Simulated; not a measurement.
## Structure relaxation of Sr3Cl

Level of theory: DFT PBE, scalar-relativistic, plane waves, PAW. Cutoff 420 eV, Γ-centred k mesh, Gaussian smearing, no spin polarisation in the final step.

The start puts Sr3Cl on the anti-AlF3 structure type (R-3c, No. 167), with Cl in place of Al, Sr in place of F, at a guessed volume.

```xyz
8
Lattice="3.5928 2.0743 6.0463 -3.5928 2.0743 6.0463 0.0000 -4.1487 6.0463" Properties=species:S:1:pos:R:3 pbc="T T T"
Sr   -0.5210   -2.0743    7.5579
Sr    2.0569    0.5860    7.5579
Sr   -1.5359    1.4883    7.5579
Sr    0.5210    2.0743   10.5811
Sr   -2.0569   -0.5860   10.5811
Sr    1.5359   -1.4883   10.5811
Cl    0.0000    0.0000    9.0695
Cl    0.0000    0.0000    0.0000
```

Cell and atoms relax at zero pressure; the relaxation can't lower the symmetry of the start. After a coarse first stage the cell is made exact in the group found at 0.06 Å.

Energies over the elements count from the elements' standard structures at the same level (Cl₂ as a molecule), with no empirical corrections.

Task: Describe the relaxed structure.

Result: It keeps R-3c (No. 167), but not the shape of the type it started on. Conventional cell: a = 7.619 Å, c = 21.413 Å. Sr has 2 Cl at 3.13 Å; around Cl lie 6 Sr at 3.13 Å.

```xyz
8
Lattice="3.8095 2.1994 7.1378 -3.8095 2.1994 7.1378 0.0000 -4.3988 7.1378" Properties=species:S:1:pos:R:3 pbc="T T T"
Sr   -1.3288   -2.1994    8.9223
Sr    2.5691   -0.0511    8.9223
Sr   -1.2404    2.2505    8.9223
Sr    1.3288    2.1994   12.4912
Sr   -2.5691    0.0511   12.4912
Sr    1.2404   -2.2505   12.4912
Cl    0.0000    0.0000   10.7067
Cl    0.0000    0.0000    0.0000
```

Task: What are its volume, energy, density and gap?

Result: The volume per atom is 44.85 Å³, the density is 2.76 g/cm³ and the energy over the elements is -0.80 eV/atom. The gap on the 6×6×6 mesh is 0 eV (a metal).

The final run used a 6×6×6 mesh on its 8-atom cell and 0.10 eV smearing. For metals, differences of a few meV/atom aren't resolved. Symmetry constrained the relaxation, so the result can be a saddle point.

Cost: 3 runs of about 2.9 core-minutes in all, on Arm Neoverse V2 (shared hosts).